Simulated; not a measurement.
**Is this MgZn₂O₃ stable against decomposition?**

The calculation used DFT PBE, scalar-relativistic, plane waves, PAW. All cells share a 420 eV cutoff and Γ-centred k meshes spaced at most about 0.3 Å⁻¹ (2π included). No spin polarisation.

Energies over the elements count from the elements' standard structures at the same level (O₂ as a molecule), with no fitted energy shifts.

These are static total energies at zero pressure.

The competitors are the elements and 18 reference phases of this chemical system (from databases or known types, among them Mg15Zn, Mg2Zn, Mg2Zn11, Mg2ZnO3, Mg3Zn, Mg3ZnO4, Mg5Zn, MgO), relaxed at the same level; some compounds that the Crystallography Open Database lists (Mg21Zn25, Mg4Zn7) aren't among them, so the margin is a lower bound.

The candidate was reached from: Mg and Zn ordered on zinc blende sites.

```cif
data_structure
_symmetry_space_group_name_H-M 'P3m1'
_symmetry_Int_Tables_number 156
_cell_length_a 3.2676
_cell_length_b 3.2676
_cell_length_c 7.9645
_cell_angle_alpha 90.000
_cell_angle_beta 90.000
_cell_angle_gamma 120.000
_cell_volume 73.65
loop_
_atom_site_label
_atom_site_type_symbol
_atom_site_symmetry_multiplicity
_atom_site_Wyckoff_symbol
_atom_site_fract_x
_atom_site_fract_y
_atom_site_fract_z
_atom_site_occupancy
Mg1 Mg 1 b 0.33333 0.66667 0.33044 1
Zn1 Zn 1 a 0.00000 0.00000 0.00186 1
Zn2 Zn 1 c 0.66667 0.33333 0.66660 1
O1 O 1 a 0.00000 0.00000 0.25268 1
O2 O 1 c 0.66667 0.33333 0.91747 1
O3 O 1 b 0.33333 0.66667 0.58094 1
```

The lowest competing mixture at this composition:

```json
{"phase": "MgO", "space group": "Fm-3m (No. 225)", "source": "Materials Project", "share of atoms": "0.3333", "ΔE_f (eV/atom)": "-2.685"}
{"phase": "ZnO", "space group": "P6_3mc (No. 186)", "source": "Materials Project", "share of atoms": "0.6667", "ΔE_f (eV/atom)": "-1.424"}
```

Q: What are the hull's energy here, the candidate's formation energy and its margin?

A: The hull lies at -1.844 eV/atom, the weighted sum of the last column. The candidate has -1.813 eV/atom, which is at least 31 meV/atom above it. The candidate matches no cell in the subsets of the Crystallography Open Database and the Materials Project at hand. Whether it is a true minimum wasn't tested by phonons.
